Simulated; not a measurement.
## Settings compared: RbCd4As3

The input file (plane waves):

```yaml
crystal:
  lattice:
    - [4.448574, 0.0, 0.0]
    - [0.0, 4.448574, 0.0]
    - [0.0, 0.0, 10.666097]
  atoms:
    - { symbol: Rb, position: [0.0, 0.0, 0.5] }
    - { symbol: Cd, position: [0.0, 0.5, 0.16323] }
    - { symbol: Cd, position: [0.5, 0.0, 0.16323] }
    - { symbol: Cd, position: [0.0, 0.5, 0.83677] }
    - { symbol: Cd, position: [0.5, 0.0, 0.83677] }
    - { symbol: As, position: [0.5, 0.5, 0.3015] }
    - { symbol: As, position: [0.5, 0.5, 0.6985] }
    - { symbol: As, position: [0.0, 0.0, 0.0] }
  symmetry: { tolerance: 0.0003 }
kpoints:
  mp_grid: { grid: [4, 4, 2], shift: [0, 0, 0] }
magnetization:
  spin_polarized: false
scf:
  occupations: { method: cold, width: 0.1887 }
hamiltonian:
  pseudopotentials: { kind: paw }
  xc: pbe
basis:
  ecutwfc: 420
output:
  forces: true
  stress: true
  eigenvalues: true
  write_density: true
  write_potential: true
  elf: true
  volumetric_format: npy
```

Launch command:

```bash
dft run input.yaml --threads 1 --pin off --max-ram 2560MiB --backend cpu --events-out ev --progress --plain --runs-dir out
```

Origin of the cell: a known structure type with other elements, at an estimated volume, so it need not be a known compound.

Output of this run (shortened):

```
Pseudopotentials: kind: paw
Pseudopotential: Rb, paw, valence charge 9, recommended cutoff 420 eV (normal), Rb.paw
Pseudopotential: Cd, paw, valence charge 20, recommended cutoff 420 eV (normal), Cd.paw
Pseudopotential: As, paw, valence charge 15, recommended cutoff 420 eV (normal), As.paw
Functional definition: PBE
  exchange = pbe_x(kappa = kappa, mu = beta*pi^2/3)
  correlation = pbe_c(beta = beta)
Crystal: 8 atoms, lattice volume = 211.080 Å³
Basis set: ecut = 420 eV, 4179 PW (Γ), exchange–correlation on 60×60×144 points (8 copies of the dense FFT grid, shifted against one another)
Bands: 81, of which v1, the nominal top of the filled ones, is band 67 counted from 1 (66 counted from 0)
Symmetry: 16 space group operations
Space group: P4/mmm (ITA 123), of the structure as read, at distance tolerance 1.8e-3 Å
[… 7 lines left out …]
Initial density: superposition of atomic densities (neutral atoms: chi_scale 0, normalization atom), corrected by the library's trained network
Functional: x = pbe(κ = 0.804, μ = 0.219515), c = pbe(β = 0.066725)
SCF iter   1: F=—  HF=-50855.133676 eV  Δρ=1.31e-3  dr2=4.71e-3
SCF iter   2: F=—  HF=-50855.135925 eV  S|Δr|=    0.00e0  Δρ=7.22e-4  dr2=3.91e-3
SCF iter   3: F=—  HF=-50855.135207 eV  S|Δr|=    0.00e0  Δρ=1.97e-4  dr2=3.34e-4
SCF iter   4: F=—  HF=-50855.135145 eV  S|Δr|=    0.00e0  Δρ=3.92e-5  dr2=3.38e-6
SCF iter   5: F=—  HF=-50855.135145 eV  S|Δr|=    0.00e0  Δρ=1.14e-5  dr2=3.06e-7
SCF iter   6: F=-50855.135145 eV  HF=-50855.135145 eV  S|Δr|=    0.00e0  Δρ=4.28e-6  dr2=4.00e-8
SCF 1 converged in 6 iterations: F = -50855.135145 eV  dr2 = 4.00e-8
SCF converged after 6 iterations
Stability not checked: this state was not tested for a lower state beside it, because cold or Methfessel-Paxton smearing, or corrected tetrahedra, fill the levels in a way that the test cannot read (fill_not_monotonic; […]
Free energy (F): -50855.135145 eV
Harris-Foulkes:  -50855.135145 eV  (|F-HF|=4.63e-9)
Internal energy: -50855.146665 eV  (E = F + TS)
E sigma→0 (E₀):  -50855.138985 eV
Entropy (-TS):   0.011520 eV (1.440 meV/atom)
Fermi energy:    9.844420 eV
--- Per-component energies (eV) ---
  E_band       = -2686.346397
  E_kinetic    = 2525.207043
  E_local      = -26525.919039  (includes V_loc(G=0)·N_el)
  E_nonlocal   = -1707.238361
  E_hartree    = 12892.188061
  E_xc         = -1078.420357
  E_vxc        = -1265.607640  (∫ρ·V_xc dr)
  E_paw        = -24454.088613  (= ΣΔE_a)
  E_vpaw       = -1497.136171  (= ΣTr[D̂ρ^β])
  E_aug_tail   = 0.000076  (compensation charges beyond the density's cutoff)
  E_ewald      = -12506.875474
  E_smearing   = 0.011520  (= −TS)
  Σ components = -50855.135145   (vs F -50855.135145, Δ=0.00e0)
--- Forces (eV/Å), atoms counted from 1 ---
  atom   1  Rb     0.000000     0.000000     0.000000
[… 2 lines left out …]
  atom   4  Cd     0.000000     0.000000     0.039249
  atom   5  Cd     0.000000     0.000000     0.039249
  atom   6  As     0.000000     0.000000     0.648342
  atom   7  As    -0.000000     0.000000    -0.648342
  atom   8  As    -0.000000     0.000000     0.000000
  max |Σ_I F_I| component: 1.11e-16 eV/Å
--- Stress (GPa, compression-positive) ---
        4.168319       0.000000       0.000000
        0.000000       4.168319       0.000000
        0.000000       0.000000       3.172036
  P = ⅓ Tr σ = 3.8362 GPa (38.362 kbar)
```

The same input was run again with these changes:

1. `scf.occupations.method` cold → methfessel_paxton; `scf.occupations.width` 0.1887 → 0.025; `kpoints.mp_grid.grid` [4, 4, 2] → [5, 5, 2]
2. `scf.initial_density.chi_scale` default → 0.3
3. `kpoints.mp_grid.shift` [0, 0, 0] → [0.5, 0.5, 0.5]
4. `scf.occupations.method` cold → tetrahedron_uncorrected; `scf.occupations.width` 0.1887 → default

```
 run        end  SCF iterations  P (GPa)  max force component (eV/Å)  moment (μB)  ΔE(σ→0) (meV/atom)
base  converged               6     3.84                       0.648            –                   0
   1  converged               7     3.77                       0.649            –              -15.43
   2  converged              10     3.84                       0.648            –                0.00
   3  converged               8     3.59                       0.681            –              -47.52
   4  converged               7     3.84                       0.654            –               -0.31
```

Energies are compared only where functional, datasets, charge and starting cell are the same.

Caveats of the base run: the k mesh is coarse if the cell is a metal; wide smearing.

The base run ran for 15 s on 1 thread of Arm Neoverse V1, with other jobs on the host, peak memory 0.51 GiB, from the program's own first density.
